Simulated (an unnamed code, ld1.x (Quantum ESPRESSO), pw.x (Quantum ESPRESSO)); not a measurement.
## Mo: does the TM potential hold in the solid?

ld1.x (Quantum ESPRESSO) 7.5 input, shortened:

```
&input
   title='Mo', zed=42., rel=1, dft='PBESOL', iswitch=3,
   config='[Kr] 4d6 5s0 5p0'
 /
 &inputp
   pseudotype=2, tm=.true., lloc=-2, rcloc=3.85,
   nlcc=.false.
 /
3
5S  1  0   0.00   0.00  2.38  2.38  0.0
5P  2  1   0.00   0.00  4.20  4.20  0.0
4D  3  2   6.00   0.00  1.55  1.55  0.0
 &test
   configts(1)='4d6 5s0 5p0'
 /
```

Atomic tests: cutoffs needed: 45 Ry and 55 Ry (the cutoffs (Ry, on a coarse ladder) from which the occupation-weighted sum of valence levels, in a spherical-Bessel basis at the reference potential, stays within 10 and 1 mRy of its value at 400 Ry); ghost test: no extra level below or beside the all-electron valence levels (s, p, d, f tested) (spherical-Bessel basis up to 400 Ry, 20 bohr box); configuration tests: 1 of 7 tests not solved or not reliable.

Crystal test: fcc Mo in pw.x 7.5, no spin, 14³ k-points, Fermi–Dirac smearing 0.01 Ry, cutoffs 70/280 Ry. The reference is all-electron LAPW (unnamed code) with the same functional, mesh and smearing; V0 and B0 come from Birch–Murnaghan fits to the pressures at five volumes. Errors are pseudo minus all-electron; Δ is the rms difference of the E(V) curves that follow from these fits, minima aligned, over ±6 % about the mean V0. Mesh and smearing are coarse, so the numbers serve the comparison and aren't converged zero-temperature values; the lattice is a test structure that the element need not adopt.

All-electron: a0 = 3.963 Å (V0 = 15.56 Å³/atom), B0 = 253.7 GPa.

Problem. How far does the potential miss the all-electron equation of state?

Solution. mean pressure error (GPa): +40.09. The pressure does not cross zero within the volumes sampled, so no fit is given. The largest radius (4.20 bohr) exceeds half the bond length (2.65 bohr), so the spheres overlap, which is one possible source of error among others. This is a poor potential for the solid. Atomic configuration tests: 1 of 7 tests not solved or not reliable.

```json
{"V (Å³/atom)": "14.770", "P all-electron (GPa)": "14.63", "P pseudo (GPa)": "62.50"}
{"V (Å³/atom)": "15.158", "P all-electron (GPa)": "6.95", "P pseudo (GPa)": "50.47"}
{"V (Å³/atom)": "15.547", "P all-electron (GPa)": "0.18", "P pseudo (GPa)": "39.84"}
{"V (Å³/atom)": "15.936", "P all-electron (GPa)": "-5.80", "P pseudo (GPa)": "30.44"}
{"V (Å³/atom)": "16.324", "P all-electron (GPa)": "-11.08", "P pseudo (GPa)": "22.10"}
```

Problem. At the middle volume, how do free energy and pressure move when the wave cutoff is lowered (ecutrho kept at four times it)?

Solution.

| cutoff (Ry) | shift of F (meV/atom) | shift of P (GPa) |
| --- | --- | --- |
| 32 | +860.1 | -34.38 |
| 42 | +104.5 | -6.51 |
| 56 | +2.6 | -0.31 |

The run at the middle volume (104 k-points, 8 iterations) took about 10 s on one core of a shared host (Neoverse-V2, 32 threads, 247 GiB, load 11).
